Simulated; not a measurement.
Level of theory: DFT PBE, scalar-relativistic, plane waves, PAW. All cells share a 420 eV cutoff and Γ-centred k meshes spaced about 0.3 Å⁻¹ or finer (0.25 for metals, 2π included). No spin polarisation.

All energies are static (0 K, no zero-point motion).

Two relaxed structures of In2SiS5:

A.

```
CELL_PARAMETERS angstrom
5.70411 -2.84374 0.00000
5.70411 2.84374 0.00000
-4.98582 0.00000 6.63165
ATOMIC_POSITIONS crystal
In 0.41970 0.40677 0.21320
In 0.59323 0.58030 0.78680
Si 0.02176 0.97824 0.00000
S 0.11570 0.69993 0.72993
S 0.30007 0.88430 0.27007
S 0.75638 0.24361 0.50000
S 0.94966 0.40650 0.09427
S 0.59350 0.05034 0.90573
```

B.

```
CELL_PARAMETERS angstrom
3.63649 0.00000 0.00000
-1.81825 3.14929 0.00000
0.00000 0.00000 17.12538
ATOMIC_POSITIONS crystal
In 0.33333 0.66667 0.39266
In 0.66667 0.33333 0.60733
Si 0.00000 0.00000 0.00000
S 0.66667 0.33333 0.92793
S 0.33333 0.66667 0.07207
S 0.66667 0.33333 0.31423
S 0.33333 0.66667 0.68577
S 0.00000 0.00000 0.50000
```

Question: Which is lower in energy, and by how much?

Answer: A is lower, by 139 meV/atom. A has space group C2 (No. 5), 26.9 Å³/atom and a gap of 1.47 eV on its mesh; B has space group P-3m1 (No. 164), 24.5 Å³/atom and a gap of 0.69 eV. Counting S atoms around In and Si (those within 1.25 times the shortest such distance or 1.15 times the sum of covalent radii, 1.27 where that leaves under three; a plus sign parts nearer from farther groups), A has In 4, Si 4 and B has In 3+3, Si 6. Both come from trial cells of a structure search.

No dispersion correction is applied, so the spacing and binding between layers, chains or molecules are poorly described (P-3m1), and this can change margins and order among such cells. Kohn–Sham gaps at this level usually fall short of measured ones. With atoms moved at random, A came back. B had no clear such test and can be a saddle point.

Wall times, where recorded: PBE cell relaxation (2 runs, 8 atoms), 2.8 to 5.8 min each on one thread; PBE phonon run, 28 min on 3 threads. They ran on Arm Neoverse V1. Launch command of the longest: `dft run input.yaml --threads 3 --pin off --max-ram 7680MiB --backend cpu --events-out ev --progress --plain --runs-dir out`. The times give a sense of scale, and aren't a controlled comparison. The hosts were shared, so the times are rough. The program was a development build.
